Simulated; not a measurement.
Input

```yaml
crystal:
  lattice:
    - [3.4390010343, 0.0, 0.0]
    - [-1.7195005172, 2.9782622593, 0.0]
    - [0.0, 0.0, 5.6380930237]
  atoms:
    - { symbol: Pb, position: [0.3333333333, 0.6666666667, 0.25] }
    - { symbol: Pb, position: [0.6666666667, 0.3333333333, 0.75] }
hamiltonian:
  xc: revpbe
  pseudopotentials:
    kind: paw
    paw:
      Pb: "pseudopotentials/Pb.paw"
basis:
  ecutwfc: 420
  fft_grid_basis: typed
kpoints:
  mp_grid: { grid: [11, 11, 6], shift: [0, 0, 0] }
magnetization:
  spin_polarized: false
scf:
  occupations: { method: fermi_dirac, width: 0.1 }
  lower_state_search: "off"
output:
  stress: true
```

Terminal output

```
Engine: dft, x86_64-unknown-linux-gnu
Pseudopotentials: kind: paw
Pseudopotential: Pb, paw, valence charge 14, recommended cutoff 420 eV (normal) 
Functional definition: revPBE
  parameter kappa = 1.245
  parameter beta = 0.06672455060314922
  exchange = pbe_x(kappa = kappa, mu = beta*pi^2/3)
  correlation = pbe_c(beta = beta)
Crystal: 2 atoms, lattice volume = 57.747 Å³
Basis set: ecut = 420 eV, 1099 PW (Γ)
Bands: 18, of which v1, the nominal top of the filled ones, is band 14 counted from 1 (13 counted from 0)
Symmetry: 24 space group operations
Space group: P63/mmc (ITA 194), of the structure as read, at distance tolerance 3.9e-5 Å
k-points: 64 of 726
Non-local potential: Pb, projectors of the file, l = 0: 2, l = 1: 2, l = 2: 2, l = 3: 2
PAW form: soft (Blöchl's): semilocal exchange-correlation on the pseudo side does not see the compensation charge
PAW frozen core: Pb, regenerated for the run's functional, and the local potential with it (the file was generated under x = pbe(κ = 0.804, μ = 0.2195149727645171), c = pbe(β = 0.06672455060314922))
PAW one-centre angular grid: Pb, 590 points (default); XC on 64 Gauss nodes
Initial density: superposition of atomic densities (neutral atoms: chi_scale 0, normalization atom), corrected by the library's trained network
Initial wavefunctions: pseudopotential atomic-orbital guess
Functional: x = revpbe(κ = 1.245, μ = 0.2195149727645171), c = pbe(β = 0.06672455060314922)
SCF iter   1: F=—  HF=-23834.426557 eV  |F-HF|=—  |Δ(HF+E_count)|=         —  Δρ=1.88e-3  dr2=1.52e-3  ethr=1.77e-3  ⟨swp⟩=6.0  Hψ=5438  notcnv=0
SCF iter   2: F=—  HF=-23834.424697 eV  |F-HF|=—  |Δ(HF+E_count)|=   1.86e-3  Δρ=6.02e-4  dr2=2.02e-4  ethr=5.43e-6  ⟨swp⟩=2.2  Hψ=2520  notcnv=0
SCF iter   3: F=—  HF=-23834.424729 eV  |F-HF|=—  |Δ(HF+E_count)|=   3.25e-5  Δρ=2.74e-4  dr2=4.48e-5  ethr=7.21e-7  ⟨swp⟩=1.4  Hψ=1185  notcnv=0
SCF iter   4: F=—  HF=-23834.424743 eV  |F-HF|=—  |Δ(HF+E_count)|=   1.37e-5  Δρ=3.88e-5  dr2=6.06e-7  ethr=1.60e-7  ⟨swp⟩=2.3  Hψ=1604  notcnv=0
iter 5 did not close the SCF: its close was put off for the readings that it lacked (scf_convergence_deferred on its scf_iter line)
SCF iter   5: F=-23834.424743 eV  HF=-23834.424743 eV  |F-HF|=4.54e-9  |Δ(HF+E_count)|=   1.02e-7  Δρ=3.43e-6  dr2=6.40e-9  ethr=2.16e-9  ⟨swp⟩=2.1  Hψ=1997  notcnv=0
SCF iter   6: F=-23834.424743 eV  HF=-23834.424743 eV  |F-HF|=3.82e-10  |Δ(HF+E_count)|=   5.83e-9  Δρ=1.41e-6  dr2=8.13e-10  ethr=2.28e-11  ⟨swp⟩=1.7  Hψ=3563  notcnv=0
SCF 1 converged in 6 iterations: F = -23834.424743 eV  dr2 = 8.13e-10
SCF converged after 6 iterations
Free energy (F): -23834.424743 eV
Harris-Foulkes:  -23834.424743 eV  (|F-HF|=3.82e-10)
Internal energy: -23834.396262 eV  (E = F + TS)
E sigma→0 (E₀):  -23834.410503 eV
Entropy (-TS):   -0.028481 eV (-14.240 meV/atom)
Fermi energy:    11.746728 eV
--- Per-component energies (eV) ---
  E_band       = -52.453565
  E_kinetic    = 579.534673
  E_local      = -1964.762058  (includes V_loc(G=0)·N_el)
  E_nonlocal   = 699.022209
  E_hartree    = 784.749635
  E_xc         = -442.702032
  E_vxc        = -265.547184  (∫ρ·V_xc dr)
  E_paw        = -20833.312432  (= ΣΔE_a)
  E_vpaw       = -670.199155  (= ΣTr[D̂ρ^β])
  E_aug_tail   = 0.000094  (compensation charges beyond the density's cutoff)
  E_ewald      = -2657.037028
  E_core_change = 0.110676  (= ΣΔE_core)
  E_smearing   = -0.028481  (= −TS)
  E_closure    = -0.000000  (closes the sum)
  Σ components = -23834.424743   (vs F -23834.424743, Δ=0.00e0)
--- Stress (GPa, compression-positive) ---
        5.861202      -0.000000      -0.000000
       -0.000000       5.861202      -0.000000
       -0.000000      -0.000000       6.307349
  P = ⅓ Tr σ = 6.0099 GPa (60.099 kbar)
```

Command:

```sh
dft run input.yaml --threads 2 --pin off --max-ram 5120MiB --backend cpu --events-out ev --progress --plain --runs-dir out
```

On 2 threads of Intel(R) Xeon(R) Platinum 8488C (Sapphire Rapids) (shared host) this took about 1.4 s of wall time and 2.4 s of CPU time.
